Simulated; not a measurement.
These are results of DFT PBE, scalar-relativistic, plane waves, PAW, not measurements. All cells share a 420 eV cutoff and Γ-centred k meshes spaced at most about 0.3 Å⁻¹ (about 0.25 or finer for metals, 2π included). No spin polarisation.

Temperature and zero-point effects are left out.

Compare these two cells of Si2P, each relaxed at this level.

A.

```
CELL_PARAMETERS angstrom
-3.29414 3.29414 2.25193
3.29414 -3.29414 2.25193
3.29414 3.29414 -2.25193
ATOMIC_POSITIONS crystal
Si 0.37500 0.62500 0.75000
Si 0.37500 0.12500 0.75000
Si 0.37500 0.62500 0.25000
Si 0.87500 0.62500 0.25000
P 0.00000 0.00000 0.00000
P 0.75000 0.25000 0.50000
```

B.

```
CELL_PARAMETERS angstrom
3.47619 0.00000 0.00000
-1.73809 3.01047 0.00000
0.00000 0.00000 4.50168
ATOMIC_POSITIONS crystal
Si 0.66667 0.33333 0.82319
Si 0.33333 0.66667 0.17681
P 0.00000 0.00000 0.50000
```

Question: Which form is favoured at zero pressure, and by what margin per atom?

Answer: B is lower, by 80 meV/atom. A has space group I4_1/amd (No. 141), 16.3 Å³/atom and no gap on its mesh; B has the anti-cadmium iodide type, space group P-3m1 (No. 164), 15.7 Å³/atom and no gap. Counting P atoms around Si (those within 1.25 times the shortest such distance or 1.15 times the sum of covalent radii), A has Si 2 and B has Si 3. The denser one is the lower, and pressure would at first widen the difference. Even the lower one lies +0.18 eV/atom against the reference forms of the elements (uncorrected), so neither is stable at this level. In A, around Si lie 2 P at 2.36 Å and 4 Si at 2.59 Å; P has 4 Si at 2.36 Å. In B, around Si lie 3 P at 2.48 Å and 3 Si at 2.56 Å; P has 6 Si at 2.48 Å. Both come from invented guesses. The lowest form computed isn't among them: it has space group P-3m1 (No. 164), 22.4 Å³/atom and lies 243 meV/atom below the best shown.

In P-3m1 an odd number of electrons in the primitive cell allows no gap without spin; a larger cell or a magnetic state could open one. Cells relaxed within their symmetry can be saddle points. Some structure types and database cells were kept out of the candidates from the start, so a known form may be missing.
